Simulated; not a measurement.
The calculation used DFT PBE, scalar-relativistic, plane waves, PAW. All cells share a 420 eV cutoff and Γ-centred k meshes spaced at most about 0.3 Å⁻¹ (about 0.25 or finer for metals, 2π included). Spin is collinear.

These are static total energies at zero pressure.

Compare these two cells of Gd2ZrN3, each relaxed at this level.

A. (opposed moments near 6.8 μB on the magnetic atoms; signs in the order of the file 0 + − 0 0 0)

```xyz
6
Lattice="3.4013 0.0000 0.0000 -1.7006 2.9456 0.0000 0.0000 0.0000 8.4566" Properties=species:S:1:pos:R:3 pbc="T T T"
Zr    0.0000    1.9637    0.0000
Gd    0.0000    0.0000    5.6719
Gd    1.7006    0.9819    2.7847
N     1.7006    0.9819    7.2146
N     0.0000    0.0000    1.2420
N     0.0000    1.9637    4.2283
```

B. (parallel moments up to 6.8 μB)

```xyz
6
Lattice="-1.7145 1.7145 7.2530 1.7145 -1.7145 7.2530 1.7145 1.7145 -7.2530" Properties=species:S:1:pos:R:3 pbc="T T T"
Zr    0.0000    0.0000    0.0000
Gd    0.0000    0.0000    4.8783
Gd    0.0000    0.0000    9.6277
N     0.0000    0.0000    2.2727
N     0.0000    0.0000   12.2333
N     0.0000    0.0000    7.2530
```

Question: Which would you expect to be lower, and how large is the difference?

Answer: A is lower, by 42 meV/atom. A has Zr and Gd ordered on rock salt sites, space group P-3m1 (No. 164), 14.1 Å³/atom and no gap on its mesh; B has Zr and Gd ordered on rock salt sites, space group I4/mmm (No. 139), 14.2 Å³/atom and no gap. Their magnetic states differ too, which can make part of the margin. In A, around Zr lie 6 N at 2.32 Å, 6 Zr at 3.40 Å and 6 Gd at 3.41 Å; Gd has 6 N at 2.44–2.50 Å, 9 Gd at 3.40–3.49 Å and 3 Zr at 3.41 Å; N on a site of symmetry 3m is surrounded by 3 Zr at 2.32 Å and 3 Gd at 2.50 Å; 1 more site not described. In B, Zr has 2 N at 2.27 Å, 4 N at 2.42 Å and 8 Gd at 3.39 Å; around Gd lie 5 N at 2.37–2.43 Å, 1 N at 2.61 Å and 4 Zr at 3.39 Å; N on a site of symmetry 4mm is surrounded by 1 Zr at 2.27 Å, 4 Gd at 2.43 Å and 1 Gd at 2.61 Å; 1 more site not described. Both come from invented guesses.

The 4f shell of Gd is treated without a Hubbard U, which places its levels poorly. The magnetic state reached may not be the lowest. Cells relaxed within their symmetry can be saddle points. Some candidate types were left out of the draw beforehand, so a known form may be missing.
